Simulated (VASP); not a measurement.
## CoP in VASP: the effect of exact exchange

Crystal: CoP.

```xyz
2
Lattice="0.0000 2.3108 2.3108 2.3108 0.0000 2.3108 2.3108 2.3108 0.0000" Properties=species:S:1:pos:R:3 pbc="T T T"
Co    2.3108    2.3108    2.3108
P     0.0000    0.0000    0.0000
```

The cell was built by a generator and needn't be a form met in nature.

Alike in all runs:

* Program: VASP 6.6.1
* Task: single point
* Functional: PBE0(alpha)
* Potentials or basis: VASP PAW PBE potentials, release 64 (Co, P)
* Cutoff: 520 eV
* k mesh: 5 × 5 × 5
* Occupations: fermi-dirac, width 0.05 eV
* Spin: collinear spin, ferromagnetic start
* Starting moments: [2.0, 0.0] μB

| exact exchange | pressure (GPa) |
| --- | --- |
| 0.15 | ? |
| 0.2 | -2.1 |
| 0.25 | -2.4 |
| 0.3 | -2.5 |

**Question.** What does the run with exact exchange 0.15 give?

**Answer.** Pressure -1.4 GPa.

Worked out: A straight line through the other rows of the pressure, of slope -4 GPa per unit of exact exchange, extrapolates to -1.9 GPa, against the run's -1.4.

Caveats: all runs use coarse meshes; the PAW data sets were made with another functional, which shifts forces and pressure a little.

Timing: 4 timed runs behind this (PBE0(alpha) single point; inputs of 2 atoms) took 5.6 to 8.9 min of wall time each, on one MPI rank of Intel Xeon 6975P-C (Granite Rapids). Launch command: `mpirun -np 1 vasp_std > vasp.out`. The hosts were shared with other jobs.
